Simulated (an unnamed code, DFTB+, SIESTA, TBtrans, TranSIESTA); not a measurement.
# H2 in line between two Al chains (relaxed at zero bias, lead layers held): electron transport

Which level of theory is enough for the transmission of H2 in line between two Al chains (relaxed at zero bias, lead layers held)? The current runs along the third cell vector; the first and last atoms are layers of the leads.

Calculated with SIESTA 5.4.2, the unnamed code, TranSIESTA 5.4.2, TBtrans 5.4.2 and DFTB+ 25.1; PBE, numerical atomic orbitals (DZP), PseudoDojo norm-conserving files converted to PSML; other levels are named step by step, in the first sound run; inputs show where later runs differ.

Report form: the programs' logs are mostly left out.

### Step 1. The structure

The cell holds 14 atoms: 12 Al and 2 H. Its edges and angles: a = 9.000 Å, b = 9.000 Å, c = 30.064 Å, α = 90.0°, β = 90.0°, γ = 90.0°. Regions: left electrode layer, 4 atoms (4 Al); scattering region, 6 atoms (4 Al and 2 H); right electrode layer, 4 atoms (4 Al). Vacuum lies along a and b. The structure's axis is c.

### Step 2. Relaxing the channel

The cell was put together by a script, and a conductance hangs on how the channel binds, so the channel relaxes first, in a cell of fixed length. The input lists the atoms that are held; the electrode layers are among them, since they must match the electrode run.

Input file RELAX.fdf:

```
SystemLabel RELAX
NumberOfAtoms 14
NumberOfSpecies 2
%block ChemicalSpeciesLabel
  1 13 Al
  2 1 H
%endblock ChemicalSpeciesLabel
LatticeConstant 1.0 Ang
%block LatticeVectors
  9.000000 0.000000 0.000000
  0.000000 9.000000 0.000000
  0.000000 0.000000 30.063800
%endblock LatticeVectors
AtomicCoordinatesFormat Ang
%block AtomicCoordinatesAndAtomicSpecies
  4.500000 4.500000 1.200000 1
  4.500000 4.500000 3.600000 1
  4.500000 4.500000 6.000000 1
  4.500000 4.500000 8.400000 1
  4.500000 4.500000 10.800000 1
  4.500000 4.500000 13.200000 1
  4.500000 4.500000 14.606900 2
  4.500000 4.500000 15.456900 2
  4.500000 4.500000 16.863800 1
  4.500000 4.500000 19.263800 1
  4.500000 4.500000 21.663800 1
  4.500000 4.500000 24.063800 1
  4.500000 4.500000 26.463800 1
  4.500000 4.500000 28.863800 1
%endblock AtomicCoordinatesAndAtomicSpecies
XC.Functional GGA
XC.Authors PBE
PAO.BasisSize DZP
PAO.EnergyShift 0.01 Ry
PAO.SplitNorm 0.15
Mesh.Cutoff 250 Ry
ElectronicTemperature 800 K
Spin non-polarized
MaxSCFIterations 100
SCF.MustConverge false
SCF.DM.Tolerance 0.0002
SCF.H.Tolerance 0.002 eV
SCF.Mixer.Method Pulay
SCF.Mixer.Weight 0.1
SCF.Mixer.History 10
WriteMullikenPop 1
%block kgrid.MonkhorstPack
  1 0 0 0.0
  0 1 0 0.0
  0 0 3 0.0
%endblock kgrid.MonkhorstPack
MD.TypeOfRun Broyden
MD.Steps 40
MD.MaxForceTol 0.05 eV/Ang
MD.MaxDispl 0.15 Ang
Geometry.Must.Converge false
WriteForces true
WriteMDXmol true
%block Geometry.Constraints
  atom [1 -- 4]
  atom [11 -- 14]
%endblock Geometry.Constraints
```

Run with:

```bash
> OMP_NUM_THREADS=1 mpirun -n 2 siesta RELAX.fdf > relax.out
```

Hardware: 2 MPI ranks of Intel Xeon Platinum 8375C at 2.90GHz (Ice Lake), shared host.

The steps of the relaxation:

```csv
step,energy less that of the first step (eV)
1,0.0000
2,-0.7767
3,-1.0730
4,-1.3701
5,-1.4683
6,-1.4677
7,-1.4697
```

The atoms that moved most (Å):

```csv
atom,dx,dy,dz,length
Al6,0.000,0.000,-0.287,0.287
Al9,0.000,0.000,0.287,0.287
Al5,0.000,0.000,-0.149,0.149
Al10,0.000,0.000,0.149,0.149
H7,0.000,0.000,-0.144,0.144
H8,0.000,0.000,0.144,0.144
```

This step gave:

```
free energy                            : -760.3822 eV
Fermi energy                           : -3.843 eV
orbitals                               : 166
largest force component on a free atom : 0.04902 eV/Å
geometry steps                         : 8
```

The path lists 7 of the run's 8 geometries; the energy of the last one is missing from the table. From the first geometry to the last the energy changes by -1.47 eV.

### Step 3. The same cell by plane waves

This step: PBE, plane waves with PAW; transmission by layers (unnamed code).

Plane waves have no basis tied to the atoms, so this run checks the orbital bases from outside. It uses PAW potentials and a periodic cell whose end atoms stand for the leads. Level: PBE, plane waves with PAW; transmission by layers.

Input file input.yaml:

```yaml
crystal:
  lattice:
    - [9.0, 0.0, 0.0]
    - [0.0, 9.0, 0.0]
    - [0.0, 0.0, 30.0638]
  atoms:
    - { symbol: Al, position: [0.5000000001, 0.5000000001, 0.0399151139] }
    - { symbol: Al, position: [0.5000000001, 0.5000000001, 0.1197453416] }
    - { symbol: Al, position: [0.5000000001, 0.5000000001, 0.1995755693] }
    - { symbol: Al, position: [0.5000000001, 0.5000000001, 0.2794057971] }
    - { symbol: Al, position: [0.5000000001, 0.5000000001, 0.3542692022] }
    - { symbol: Al, position: [0.5000000001, 0.5000000001, 0.4295359424] }
    - { symbol: H, position: [0.5000000001, 0.5000000001, 0.4810733248] }
    - { symbol: H, position: [0.5000000001, 0.5000000001, 0.5189262953] }
    - { symbol: Al, position: [0.5000000001, 0.5000000001, 0.5704637844] }
    - { symbol: Al, position: [0.5000000001, 0.5000000001, 0.6457306186] }
    - { symbol: Al, position: [0.5000000001, 0.5000000001, 0.7205942031] }
    - { symbol: Al, position: [0.5000000001, 0.5000000001, 0.8004244309] }
    - { symbol: Al, position: [0.5000000001, 0.5000000001, 0.8802546586] }
    - { symbol: Al, position: [0.5000000001, 0.5000000001, 0.9600848863] }
kpoints:
  mp_grid: { grid: [1, 1, 3] }
hamiltonian:
  xc: pbe
scf:
  occupations: { method: fermi_dirac, width: 0.05 }
output:
  transmission:
    leads: [[0, 1]]
    e_range: [-2.0, 2.0]
    de: 0.05
    kmesh: [1, 1]
    reduced_basis: true
  write_potential: true
  write_density: true
  volumetric_format: npy
```

Run with:

```bash
> dft run input.yaml --threads 2 --pin off --max-ram 4096MiB --backend cpu --events-out ev --progress --plain --runs-dir out
```

The job ended after 3.7 min (2 threads; peak memory 1.8 GiB).

Numbers from this step:

* free energy: -6456.8830 eV
* transmission at the Fermi level: 0.3720

One spin. Table of transmission by energy, zero at the Fermi level:

```
energy (eV)  transmission
      -2.00         0.997
      -1.85         0.993
      -1.70         0.988
      -1.60         0.983
      -1.45         0.968
      -1.30         0.916
      -1.15             0
      -1.05             0
      -0.90             0
      -0.75             0
      -0.60             0
      -0.50             0
      -0.35         0.144
      -0.20         0.271
      -0.10         0.426
      -0.05         0.419
       0.00         0.372
       0.05         0.316
       0.20         0.208
       0.35         0.181
       0.50         0.194
       0.60         0.215
       0.75         0.257
       0.90         0.299
       1.05         0.557
       1.15         0.764
       1.30          1.01
       1.45          1.20
       1.60          1.33
       1.70          1.38
       1.85          1.39
       2.00          1.36
```

One spin. Open channels of the lead against energy, zero at the Fermi level:

energy (eV), open channels of the lead and a bar:
```
    -2.00       1.00 ##########
    -1.90       1.00 ##########
    -1.80       1.00 ##########
    -1.70       1.00 ##########
    -1.55       1.00 ##########
    -1.45       1.00 ##########
    -1.35       1.00 ##########
    -1.25       1.00 ##########
    -1.15       0.00 
    -1.05       0.00 
    -0.90       0.00 
    -0.80       0.00 
    -0.70       0.00 
    -0.60       0.00 
    -0.50       0.00 
    -0.40       0.00 
    -0.25       2.00 ####################
    -0.15       2.00 ####################
    -0.05       2.00 ####################
     0.00       2.00 ####################
     0.05       2.00 ####################
     0.15       2.00 ####################
     0.25       2.00 ####################
     0.40       2.00 ####################
     0.50       2.00 ####################
     0.60       2.00 ####################
     0.70       2.00 ####################
     0.80       2.00 ####################
     0.90       2.00 ####################
     1.05       3.00 ##############################
     1.15       3.00 ##############################
     1.25       3.00 ##############################
     1.35       3.00 ##############################
     1.45       3.00 ##############################
     1.55       3.00 ##############################
     1.70       3.00 ##############################
     1.80       3.00 ##############################
     1.90       3.00 ##############################
     2.00       3.00 ##############################
```

The transmission at the Fermi level is 0.372.

At the Fermi level the transmission is 0.372.

### Step 4. One principal layer of the lead

This step: PBE, numerical atomic orbitals (DZP), PseudoDojo norm-conserving files converted to PSML; periodic bulk run (SIESTA 5.4.2).

System of this step: principal layer of the lead. The cell holds 4 atoms: 4 Al. Its edges and angles: a = 9.000 Å, b = 9.000 Å, c = 9.600 Å, α = 90.0°, β = 90.0°, γ = 90.0°. Vacuum lies along a and b. The structure's axis is c.

First the electrode alone: a periodic run of one principal layer, saved for the self-energies. Its Fermi level is the reference for all that follows.

Input file ELEC.fdf:

```
SystemLabel ELEC
NumberOfAtoms 4
NumberOfSpecies 2
%block ChemicalSpeciesLabel
  1 13 Al
  2 1 H
%endblock ChemicalSpeciesLabel
LatticeConstant 1.0 Ang
%block LatticeVectors
  9.000000 0.000000 0.000000
  0.000000 9.000000 0.000000
  0.000000 0.000000 9.600000
%endblock LatticeVectors
AtomicCoordinatesFormat Ang
%block AtomicCoordinatesAndAtomicSpecies
  4.500000 4.500000 1.200000 1
  4.500000 4.500000 3.600000 1
  4.500000 4.500000 6.000000 1
  4.500000 4.500000 8.400000 1
%endblock AtomicCoordinatesAndAtomicSpecies
XC.Functional GGA
XC.Authors PBE
PAO.BasisSize DZP
PAO.EnergyShift 0.01 Ry
PAO.SplitNorm 0.15
Mesh.Cutoff 250 Ry
ElectronicTemperature 300 K
Spin non-polarized
MaxSCFIterations 200
SCF.MustConverge true
SCF.DM.Tolerance 0.0001
SCF.H.Tolerance 0.001 eV
SCF.Mixer.Method Pulay
SCF.Mixer.Weight 0.1
SCF.Mixer.History 10
WriteMullikenPop 1
%block kgrid.MonkhorstPack
  1 0 0 0.0
  0 1 0 0.0
  0 0 32 0.0
%endblock kgrid.MonkhorstPack
Diag.ParallelOverK true
TS.HS.Save true
TS.DE.Save true
```

Run with:

```bash
> OMP_NUM_THREADS=1 mpirun -n 2 siesta ELEC.fdf > dzp.lead.out
```

This step gave:

| Quantity | Value |
| --- | --- |
| free energy | -243.6143 eV |
| Fermi energy | -3.909 eV |
| orbitals | 52 |
| largest coupling past the next principal layer | 0 eV |

SIESTA lists orbital radii in bohr. The longest on the lead's atoms, 7.97 bohr, is 4.22 Å, so two such orbitals overlap up to 8.43 Å; the nearest atoms of layers two apart are 12.00 Å apart. The projectors of the pseudopotentials let the Hamiltonian reach a little farther than the overlap.

The open system couples each principal layer to its neighbours alone. The stored Hamiltonian has no element past the next layer.

### Step 5. The junction at zero bias, case PBE, DZP

This step: PBE, numerical atomic orbitals (DZP), PseudoDojo norm-conserving files converted to PSML; open system by non-equilibrium Green functions (TranSIESTA 5.4.2).

System of this step: H2 in line between two Al chains as built, then relaxed. The cell holds 14 atoms: 12 Al and 2 H. Its edges and angles: a = 9.000 Å, b = 9.000 Å, c = 30.064 Å, α = 90.0°, β = 90.0°, γ = 90.0°. Regions: left electrode layer, 4 atoms (4 Al); scattering region, 6 atoms (4 Al and 2 H); right electrode layer, 4 atoms (4 Al). Vacuum lies along a and b. The structure's axis is c.

Now the junction itself. A periodic cycle gives a start, then the density is found from Green functions with open boundaries, summed on a complex contour that starts below the deepest valence shell.

Input file DEV.fdf:

```
SystemLabel DEV
NumberOfAtoms 14
NumberOfSpecies 2
%block ChemicalSpeciesLabel
  1 13 Al
  2 1 H
%endblock ChemicalSpeciesLabel
LatticeConstant 1.0 Ang
%block LatticeVectors
  9.000000 0.000000 0.000000
  0.000000 9.000000 0.000000
  0.000000 0.000000 30.063800
%endblock LatticeVectors
AtomicCoordinatesFormat Ang
%block AtomicCoordinatesAndAtomicSpecies
  4.500000 4.500000 1.200000 1
  4.500000 4.500000 3.600000 1
  4.500000 4.500000 6.000000 1
  4.500000 4.500000 8.400000 1
  4.500000 4.500000 10.650678 1
  4.500000 4.500000 12.913483 1
  4.500000 4.500000 14.462892 2
  4.500000 4.500000 15.600896 2
  4.500000 4.500000 17.150309 1
  4.500000 4.500000 19.413116 1
  4.500000 4.500000 21.663800 1
  4.500000 4.500000 24.063800 1
  4.500000 4.500000 26.463800 1
  4.500000 4.500000 28.863800 1
%endblock AtomicCoordinatesAndAtomicSpecies
XC.Functional GGA
XC.Authors PBE
PAO.BasisSize DZP
PAO.EnergyShift 0.01 Ry
PAO.SplitNorm 0.15
Mesh.Cutoff 250 Ry
ElectronicTemperature 300 K
Spin non-polarized
MaxSCFIterations 200
SCF.MustConverge true
SCF.DM.Tolerance 0.002
SCF.H.Tolerance 0.03 eV
TS.SCF.DM.Tolerance 0.0001
TS.SCF.H.Tolerance 2.205e-04 Ry
SCF.Mixer.Method Pulay
SCF.Mixer.Weight 0.1
SCF.Mixer.History 10
WriteMullikenPop 1
%block kgrid.MonkhorstPack
  1 0 0 0.0
  0 1 0 0.0
  0 0 5 0.0
%endblock kgrid.MonkhorstPack
%block TS.Elecs
  Left
  Right
%endblock TS.Elecs
%block TS.Elec.Left
  HS ELEC.TSHS
  DM-init bulk
  chemical-potential Left
  semi-inf-direction -A3
  electrode-position 1
  bulk true
  Eta 0.0001 eV
  Out-of-core true
  tbt.Out-of-core false
%endblock TS.Elec.Left
%block TS.Elec.Right
  HS ELEC.TSHS
  DM-init bulk
  chemical-potential Right
  semi-inf-direction +A3
  electrode-position end -1
  bulk true
  Eta 0.0001 eV
  Out-of-core true
  tbt.Out-of-core false
%endblock TS.Elec.Right
%block TS.ChemPots
  Left
  Right
%endblock TS.ChemPots
%block TS.ChemPot.Left
  mu V/2
  contour.eq
    begin
      C-Left
      T-Left
    end
%endblock TS.ChemPot.Left
%block TS.Contour.C-Left
  part circle
  from -30.0 eV + V/2 to -10 kT + V/2
  points 25
  method g-legendre
%endblock TS.Contour.C-Left
%block TS.Contour.T-Left
  part tail
  from prev to inf
  points 10
  method g-fermi
%endblock TS.Contour.T-Left
%block TS.ChemPot.Right
  mu -V/2
  contour.eq
    begin
      C-Right
      T-Right
    end
%endblock TS.ChemPot.Right
%block TS.Contour.C-Right
  part circle
  from -30.0 eV - V/2 to -10 kT - V/2
  points 25
  method g-legendre
%endblock TS.Contour.C-Right
%block TS.Contour.T-Right
  part tail
  from prev to inf
  points 10
  method g-fermi
%endblock TS.Contour.T-Right
TS.Elecs.Neglect.Principal true
TS.Contours.Eq.Pole 2.5 eV
%block TS.Contours.nEq
  neq
%endblock TS.Contours.nEq
%block TS.Contour.nEq.neq
  part line
  from -|V|/2 - 5 kT to |V|/2 + 5 kT
  delta 0.02 eV
  method mid-rule
%endblock TS.Contour.nEq.neq
SaveElectrostaticPotential true
DM.UseSaveDM true
SolutionMethod transiesta
TS.Voltage 0 eV
TS.SCF.dQ.Converge false
TS.Contours.nEq.Eta 0.005 eV
```

Run with:

```bash
> OMP_NUM_THREADS=1 mpirun -n 2 siesta DEV.fdf > dzp.scf0.out
```

Numbers from this step:

```
orbitals                         : 166
excess charge of the open region : 0.0284 e
```

The open region is not held to a fixed charge; it ends 0.028 electron over neutrality, which is small.

(Part 1 of 3 ends here.)

[Logs are printed without paths, hosts, clocks, repeated set-up lines and the standing remarks that a program may print on its own settings, such as how far it seeks lower states.]

[Hosts, paths, dates, database ids (printed as entryN), source tags and the programs' standing remarks are cut or masked in the printed files.]
